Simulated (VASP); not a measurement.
# From an unnamed-code input to VASP: MgSe (strained zincblende)

Unnamed-code input

```yaml
crystal:
  lattice:
    - [0.0, 3.0924831457, 3.0924831457]
    - [3.0924831457, 0.0, 3.0924831457]
    - [3.0924831457, 3.0924831457, 0.0]
  atoms:
    - { symbol: Mg, position: [0.0, 0.0, 0.0] }
    - { symbol: Se, position: [0.25, 0.25, 0.25] }
kpoints:
  mp_grid: { grid: [8, 8, 8] }
  band_path:
    path:
      - [0.0, 0.0, 0.0]
      - [-0.5, -0.5, 0.0]
      - [-0.375, -0.375, 0.25]
      - [-0.375, 0.0, 0.375]
      - [0.0, 0.0, 0.5]
      - [-0.5, -0.25, 0.25]
    npoints: 1
hamiltonian:
  xc: pbe
scf:
  occupations: { method: fermi_dirac, width: 0.02 }
  n_extra_bands: 4
output:
  forces: true
  stress: true
  eigenvalues: true
```

**Question.** Which VASP files do the same job?

**Answer.** 

INCAR

```
SIGMA = 0.02
PREC = Accurate
GGA = PE
LASPH = .TRUE.
LCHARG = .FALSE.
LWAVE = .FALSE.
IBRION = -1
ISMEAR = -1
NELM = 120
EDIFF = 1E-7
ISIF = 2
NBANDS = 11
NSW = 0
LREAL = .FALSE.
ENCUT = 520
```

KPOINTS

```
KPOINTS created by Atomic Simulation Environment
0
Gamma
8 8 8
0 0 0
```

KPOINTS_OPT

```
special points
6
Reciprocal
0.0000000000 0.0000000000 0.0000000000 1
-0.5000000000 -0.5000000000 0.0000000000 1
-0.3750000000 -0.3750000000 0.2500000000 1
-0.3750000000 0.0000000000 0.3750000000 1
0.0000000000 0.0000000000 0.5000000000 1
-0.5000000000 -0.2500000000 0.2500000000 1
```

POSCAR

```
Mg Se
 1.0000000000000000
     0.0000000000000000    3.0924831457000002    3.0924831457000002
     3.0924831457000002    0.0000000000000000    3.0924831457000002
     3.0924831457000002    3.0924831457000002    0.0000000000000000
 Mg  Se
   1   1
Cartesian
  0.0000000000000000  0.0000000000000000  0.0000000000000000
  1.5462415728500001  1.5462415728500001  1.5462415728500001
```

VASP ran with the recommended PBE PAW datasets (8 valence electrons in the cell). Other inputs would serve too.

```
                            unnamed      VASP
gap between bands v and c   2.16 eV   2.15 eV
         least direct gap   2.16 eV   2.15 eV
                 pressure  -3.5 GPa  -3.5 GPa
```

Datasets and cutoffs are each program's own. VASP's cell holds 8 valence electrons and the unnamed code's 26. The unnamed code's stress includes a Pulay correction; VASP's doesn't.

Run time: the PBE single point behind this (2 atoms in its input) needed 18 s (wall time) on one MPI rank of Intel Xeon Platinum 8488C. Command: `mpirun -np 1 vasp_std`. The host was shared with other jobs, which can slow a run.
